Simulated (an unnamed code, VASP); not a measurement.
**Mn: VASP beside the unnamed code**

```
Mn
1.0
     0.00000    1.73002    1.73002
     1.73002    0.00000    1.73002
     1.73002    1.73002    0.00000
Mn
1
Direct
  0.50000 0.50000 0.50000
```

Alike in both runs: functional PBEsol; k mesh 28 × 28 × 28; occupations gaussian, width 0.1 eV; no spin polarisation.

The unnamed code relaxed the structure, and its values are those at the end. VASP's run is a single point on that final structure, the one shown.

|  | VASP | unnamed code |
| --- | --- | --- |
| version | VASP 6.6.1 | unnamed code |
| potentials or method | VASP PAW PBE potentials, release 64 (Mn_pv) | scalar-relativistic, plane waves, PAW |
| plane-wave cutoff (eV) | 520 | 420 |
| valence electrons in the cell | 13 | 15 |

|  | VASP | unnamed code | unnamed code less VASP |
| --- | --- | --- | --- |
| gap on the k mesh at the Fermi level (eV) | none | none | - |
| pressure (GPa) | 0.0 | 0.0 | +0.04 |

A gap of «none» marks a metal or a gap that the smearing closes. The two sets of potentials don't hold the same shells in valence.

Caveats: the PAW data sets were made with another functional, which shifts forces and pressure a little (VASP); the run has no spin polarisation. Spin polarisation is off, so any magnetic state and its effect on volume and gap are missing.
